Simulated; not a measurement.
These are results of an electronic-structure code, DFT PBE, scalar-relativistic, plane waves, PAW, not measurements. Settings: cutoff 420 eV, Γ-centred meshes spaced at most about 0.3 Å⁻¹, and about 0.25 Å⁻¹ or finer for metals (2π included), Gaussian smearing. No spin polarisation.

Temperature and zero-point effects are left out.

**Question.** Order these relaxed structures of Cd₄SeS₃ by energy, lowest first, with the energy over the lowest of them.
A.

```xyz
8
Lattice="4.2397 0.0000 0.0000 0.0000 4.2397 0.0000 0.0000 0.0000 11.9774" Properties=species:S:1:pos:R:3 pbc="T T T"
Cd    2.1199    0.0000   10.3677
Cd    2.1199    0.0000    4.5316
Cd    0.0000    2.1199    7.4458
Cd    0.0000    2.1199    1.6097
Se    0.0000    0.0000    0.0000
S     2.1199    2.1199    8.9054
S     2.1199    2.1199    3.0720
S     0.0000    0.0000    5.9887
```

B.

```xyz
8
Lattice="-2.7823 2.7823 5.5473 2.7823 -2.7823 5.5473 2.7823 2.7823 -5.5473" Properties=species:S:1:pos:R:3 pbc="T T T"
Cd    0.0000    2.7823    0.0000
Cd    2.7823    0.0000    0.0000
Cd    0.0000    0.0000    8.3957
Cd    0.0000    0.0000    2.6989
Se    0.0000    0.0000    5.5473
S     2.7823    0.0000    2.7736
S     0.0000    2.7823    2.7736
S     0.0000    0.0000    0.0000
```

**Answer.** A (0 meV/atom), B (142 meV/atom). Forms: A P-4m2; B I4/mmm. Counting S or Se atoms around Cd (for each partner element, those within 1.25 times its shortest distance or 1.15 times the sum of covalent radii, where it is the nearest in units of that sum or under 1.3): A has Cd 4; B has Cd 6. Both come from invented guesses. Shaken at random and relaxed again, A came back.

Cells without such a test can be saddle points. Some structure types and database cells were kept out of the candidates from the start, so a known form may be missing.
